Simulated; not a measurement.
**Sn$_{3}$GeO$_{8}$ (Cmmm)**

All numbers below come from DFT PBE, scalar-relativistic, plane waves, PAW.

Plane waves to 420 eV, a k mesh through Γ of 6×6×4 on the computed 12-atom cell and Gaussian smearing (0.02 eV); no spin polarisation.

The structure is relaxed at this level of theory with its symmetry kept, and needn't be the ground state of this composition.

```yaml
crystal:
  lattice:
    - [3.34579, -3.36041, 0.00000]
    - [3.34579, 3.36041, 0.00000]
    - [0.00000, 0.00000, 6.31895]
  atoms:
    - { symbol: Sn, position: [0.50000, 0.50000, 0.50000] }
    - { symbol: Sn, position: [0.00000, 0.00000, 0.75649] }
    - { symbol: Sn, position: [0.00000, 0.00000, 0.24351] }
    - { symbol: Ge, position: [0.50000, 0.50000, 0.00000] }
    - { symbol: O, position: [0.20720, 0.20720, 0.00000] }
    - { symbol: O, position: [0.19233, 0.19233, 0.50000] }
    - { symbol: O, position: [0.79280, 0.79280, 0.00000] }
    - { symbol: O, position: [0.80767, 0.80767, 0.50000] }
    - { symbol: O, position: [0.68720, 0.31280, 0.76598] }
    - { symbol: O, position: [0.68720, 0.31280, 0.23402] }
    - { symbol: O, position: [0.31280, 0.68720, 0.76598] }
    - { symbol: O, position: [0.31280, 0.68720, 0.23402] }
```

```json
{
 "Space group": "Cmmm (No. 65)",
 "Volume per atom": "11.84 Å³",
 "Formation energy from the elements' standard states (uncorrected)": "-1.579 eV/atom",
 "Kohn–Sham band gap": "0.63 eV",
 "Orbital (Löwdin) character of the top 1 eV of the valence band": "O 2p 98 %",
 "Orbital (Löwdin) character of the lowest 1 eV of the conduction band": "Sn 5s 38 %, O 2s 24 %, O 2p 21 %, Ge 4s 13 %"
}
```

The cell was found from a structure generator's guess, not taken from experiment. Kohn–Sham gaps at this level usually fall short of measured ones. Löwdin shares on free-atom orbitals overweight diffuse shells in the empty bands.

Wall time of the runs with 12 atoms in the input, where recorded: PBE cell relaxation, 2.2 min; PBE single point, 3.3 min. They ran on one thread of Intel Xeon at 2.5 GHz (Skylake/Cascade Lake). Launch command: `dft run input.yaml --threads 1 --pin off --max-ram 2560MiB --backend cpu --events-out ev --progress --plain --runs-dir out`. This isn't a like-for-like benchmark. The hosts were shared, and the program was a development build.
